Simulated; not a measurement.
Computed with DFT PBE, scalar-relativistic, plane waves, PAW. All cells share a 420 eV cutoff and Γ-centred k meshes spaced at most about 0.3 Å⁻¹ (2π included). No spin polarisation.

All energies are static (0 K, no zero-point motion).

Two forms of Sc2AlN3 were relaxed alike.

A.

```
Sc Al N
1.0
    -1.56241    1.56241    6.53337
     1.56241   -1.56241    6.53337
     1.56241    1.56241   -6.53337
Sc Al N
2 1 3
Direct
  0.66242 0.66242 0.00000
  0.33758 0.33758 0.00000
  0.00000 0.00000 0.00000
  0.84078 0.84078 0.00000
  0.50000 0.50000 0.00000
  0.15922 0.15922 0.00000
```

B.

```
Sc Al N
1.0
     3.43925    0.00000    0.00000
    -1.71963    2.97848    0.00000
     0.00000    0.00000   15.33621
Sc Al N
4 2 6
Cartesian
  0.0000 1.9857 5.1098
  0.0000 1.9857 10.0694
  1.7196 0.9928 2.4013
  1.7196 0.9928 12.7779
  0.0000 1.9857 0.0176
  1.7196 0.9928 7.6857
  0.0000 1.9857 1.9058
  0.0000 1.9857 7.2653
  0.0000 1.9857 12.2090
  1.7196 0.9928 4.5409
  1.7196 0.9928 9.5739
  1.7196 0.9928 14.9334
```

Question: Which would you expect to be lower, and how large is the difference?

Answer: A is lower, by 57 meV/atom. A has Sc and Al ordered on rock salt sites, space group I4/mmm (No. 139), 10.6 Å³/atom and a gap of 0.31 eV on its mesh; B has Sc and Al ordered on wurtzite sites, space group P6_3mc (No. 186), 13.1 Å³/atom and a gap of 3.19 eV. Counting N atoms around Al and Sc (those within 1.25 times the shortest such distance or 1.15 times the sum of covalent radii), A has Sc 6, Al 6 and B has Sc 4, Al 4. The denser one is the lower, and pressure would at first widen the difference. In A, around Sc lie 6 N at 2.12–2.33 Å, 4 Al at 3.06 Å and 8 Sc at 3.12–3.18 Å; around Al lie 2 N at 2.08 Å, 4 N at 2.21 Å and 8 Sc at 3.06 Å; N on a site of symmetry 4mm has 1 Al at 2.08 Å and 5 Sc at 2.21–2.33 Å; 1 more site not described. In B, around Sc on its first site lie 4 N at 2.07–2.16 Å; Al is surrounded by 1 N at 1.89 Å, 3 N at 2.03 Å, 6 Sc at 3.10–3.25 Å and 1 N at 3.14 Å; N on its first site is surrounded by 1 Al at 1.89 Å and 3 Sc at 2.05 Å; 3 more sites not described. Both come from invented guesses. Shaken at random and relaxed again, A came back. The lowest form computed isn't among them: it has Sc and Al ordered on rock salt sites, space group P-3m1 (No. 164), 10.5 Å³/atom and lies 47 meV/atom below the best shown.

Kohn–Sham gaps at this level usually fall short of measured ones. Cells without such a test can be saddle points. Some candidate types were left out of the draw beforehand, so a known form may be missing.
